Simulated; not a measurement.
# RaAlSiH (space group P3m1, from a cell of BaAlSiH)

Computed with an electronic-structure code (plane waves, PAW, 600 eV cutoff): PBEsol, scalar-relativistic, no spin polarisation, 6×6×4 k-mesh, Gaussian smearing of 0.05 eV; PAW files: the program's generated set soft_2.

```
Al Ra H Si
1.0
     4.34275    0.00000    0.00000
    -2.17138    3.76093    0.00000
     0.00000    0.00000    5.30352
Al Ra H Si
1 1 1 1
Direct
  0.66667 0.33333 0.46643
  0.00000 0.00000 0.99915
  0.66667 0.33333 0.13949
  0.33333 0.66667 0.53783
```

The cell came from substitution into a structure type; whether the compound takes it is for experiment to say.

Cell and atoms are those of this level's equilibrium.

The cell has space group P3m1 (read at 0.01 Å). In it the stress is -0.02, -0.02, 0.02, 0.00, 0.00, 0.00 GPa and the largest force component 0.005 eV/Å. Each change below starts from this cell, without further relaxation. Stress is in GPa, positive in compression, in the order xx, yy, zz, yz, xz, xy; energies are counted from the cell above.

**Question.** What happens when atom 2 (Ra) is moved by 0.05 Å along x?

**Answer.** The energy changes by 5.0 meV per cell, and the force on it along the shift is -0.201 eV/Å (−F/u = 4.02 eV/Å²). Stress: 0.01, -0.01, 0.05, 0.02, 0.10, 0.31.
| atom | Fx (eV/Å) | Fy | Fz |
| --- | --- | --- | --- |
| Al1 | 0.060 | 0.002 | -0.005 |
| Ra2 | -0.201 | -0.006 | -0.002 |
| H3 | 0.094 | 0.005 | 0.005 |
| Si4 | 0.047 | -0.001 | 0.002 |
In a harmonic crystal the energy would rise by −½F·u = ½ × 4.02 × 0.05² eV = 5.0 meV, which matches.

**Question.** What stress follows from an engineering strain of 2 % in xz, atoms carried along?

**Answer.** 0.00, -0.02, 0.05, 0.01, -0.86, -0.39 GPa; the energy changes by 4.7 meV per cell.
```tsv
atom	Fx (eV/Å)	Fy	Fz
Al1	0.014	0.001	-0.005
Ra2	0.021	-0.001	0.003
H3	0.004	0.000	0.001
Si4	-0.039	-0.001	0.001
```
The change of the stress over the strain gives a clamped-atom stiffness of about 43 GPa for this component.
In a harmonic crystal the energy would rise by V(½Cε² − σ₀ε), with σ₀ the stress of the unstrained cell, = 4.7 meV, which matches.

 Scalar-relativistic only: spin–orbit splittings of the heavy atoms' levels are missing.

Run times: 3 timed runs behind this (PBEsol single point; inputs of 4 atoms) needed 5.9 to 10 s of wall time each, on 4 threads (processor not recorded). The program was a development build.
